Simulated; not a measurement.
**SnSe (h-MgO type) under strain**

SnSe built on the h-MgO prototype, relaxed with r2SCAN in a plane-wave code. The symmetry is P6_3/mmc (No. 194, hexagonal); conventional cell a = 5.064 Å, c = 6.073 Å, 33.73 Å³ an atom. Sn has 5 Se at 2.92–3.04 Å; Se has 5 Sn at 2.92–3.04 Å.

The axes x, y and z are those of this cell:
```
CELL_PARAMETERS angstrom
5.06445 0.00000 0.00000
-2.53223 4.38595 0.00000
0.00000 0.00000 6.07339
ATOMIC_POSITIONS crystal
Sn 0.33333 0.66667 0.25000
Sn 0.66667 0.33333 0.75000
Se 0.66667 0.33333 0.25000
Se 0.33333 0.66667 0.75000
```

Unstrained: With PBE the gap is 0.411 eV and direct, at H. With r2SCAN the gap is 0.579 eV and direct, at H. With HSE06 the gap is 0.761 eV and direct, at H. Meshes: PBE 6×6×4, r2SCAN 6×6×4, HSE06 6×6×4. Strains are changes of length per length. After each strain the atoms were relaxed again with r2SCAN within the symmetry that the strain leaves, so tilts or polar shifts that break it weren't tested; points keep the names that they have in the unstrained zone. Spin-unpolarised throughout. Whether this structure exists isn't addressed.

Changes of the least gap in eV (an overlap counts as a negative gap):
```csv
strain,volume change (%),space group,PBE,r2SCAN,HSE06,"energy rise, r2SCAN (meV/atom)"
isotropic +4.32 % on every length,+13.5,P6_3/mmc,+0.254,+0.269,–,62.9
```

Isotropic +4.32 % on every length. r2SCAN: the gap goes from 0.579 to 0.848 eV (+0.269 eV). Stress change with r2SCAN, compression positive: xx -3.88, yy -3.88, zz -4.05 GPa. For r2SCAN, dE_g/d ln V = 2.1 eV over this step.

Spin-orbit coupling is left out, which matters wherever the heavy atoms make up the band edges.

The meshes of the hybrids are coarse, so their gaps aren't converged to the digits shown.

Run times: 8 timed runs behind this (inputs of 4 atoms) took 9.3 s to 5.7 min of wall time each (median 22 s), on 2 to 4 threads of Intel Xeon at 2.7 GHz (where recorded). Among them: PBE single point, 9.3 s on 4 threads; PBE band structure, 9.4 s on 2 threads; r2SCAN single point (2 runs), 12 to 15 s each on 2 to 4 threads; r2SCAN relaxation, 29 s on 2 threads; PBE relaxation, 34 s on 2 threads; HSE06 single point, 5.7 min on 2 threads. Each time covers all that its run computed. Some hosts were shared with other jobs. The program was a development build.
